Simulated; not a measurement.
# Pressure against volume in Si2Mo5

The structure comes from a proposed guess, relaxed at this level; another structure or a mixture of phases may lie lower.

Method: DFT PBE, scalar-relativistic, plane waves, PAW. Plane waves to 420 eV, an 8×8×6 mesh through Γ for the 7-atom cell and 0.10 eV Gaussian smearing; no spin polarisation.

```
Si Mo
1.0
     2.49847   -4.20217    0.00000
     2.49847    4.20217    0.00000
     0.00000    0.00000    4.95675
Si Mo
2 5
Direct
  0.00000 0.50000 0.00000
  0.50000 0.00000 0.00000
  0.00000 0.00000 0.74325
  0.00000 0.00000 0.25675
  0.50000 0.50000 0.00000
  0.32822 0.67178 0.50000
  0.67178 0.32822 0.50000
```

The cell was set to several volumes, with shape and atoms relaxed at each where symmetry leaves them free. Pressure is positive in compression, and energies count from the lowest row. No row has a gap on its mesh.

| row | V (Å³/atom) | P (GPa) | ΔE (meV/atom) |
| --- | --- | --- | --- |
| 1 | 13.085 | 39.78 | 198.2 |
| 2 | 13.531 | 27.38 | 105.3 |
| 3 | 13.977 | ? | ? |
| 4 | 14.423 | 7.73 | 10.5 |
| 5 | 14.869 | 0.00 | 0.0 |
| 6 | 15.315 | -6.59 | 9.4 |
| 7 | 15.761 | -12.19 | 35.8 |
| 8 | 16.356 | -18.36 | 93.1 |

Question: Find B = −V·ΔP/ΔV from rows 4 and 6 and from rows 1 and 2, and from the two its slope B′ and its value B0 at zero pressure.

Answer: Rows 4 and 6 give −(14.423 + 15.315)/2 × (-6.59 − (7.73))/(15.315 − 14.423) = 238.7 GPa at a mean pressure of 0.57 GPa. Rows 1 and 2 give −(13.085 + 13.531)/2 × (27.38 − (39.78))/(13.531 − 13.085) = 370.0 GPa at a mean pressure of 33.58 GPa. So B′ = (370.0 − 238.7)/(33.58 − (0.57)) = 3.98 and B0 = 238.7 − 3.98 × (0.57) = 236.4 GPa. A third-order Birch–Murnaghan fit to all the energies gives B0 = 237.1 GPa and B′ = 4.3.

Question: Estimate the pressure and energy of row 3.

Answer: From row 5, V0 = 14.869 × (1 + (0.00)/236.4) = 14.869 Å³/atom. Murnaghan's form P = (B0/B′)·[(V0/V)^B′ − 1] gives (236.4/3.98) × [(14.869/13.977)^3.98 − 1] = 16.58 GPa; the computed pressure is 16.78 GPa, so the estimate is off by -0.20 GPa. The work of compression from row 4, with the mean of the two pressures, gives ΔE = 10.5 + (16.58 + 7.73)/2 × (14.423 − 13.977)/160.2 × 1000 = 44.3 meV/atom (1 eV/Å³ = 160.2 GPa); the computed value is 44.2 meV/atom.

All volumes keep the k mesh of the relaxed cell. A later test with randomly moved atoms came back to the same energy, though modes that don't fit the test's cell weren't probed.

Wall-clock times with 7 atoms in the input, where recorded: PBE cell relaxation (2 runs), 21 s to 2 min each; PBE fixed-volume relaxation (7 runs), 51 to 83 s each. They ran on one thread of Arm Neoverse V2. Launch command: `dft run input.yaml --threads 1 --pin off --max-ram 2560MiB --backend cpu --events-out ev --progress --plain --runs-dir out`. Each time covers all that its run computed. The hosts were shared, and the program was a development build.
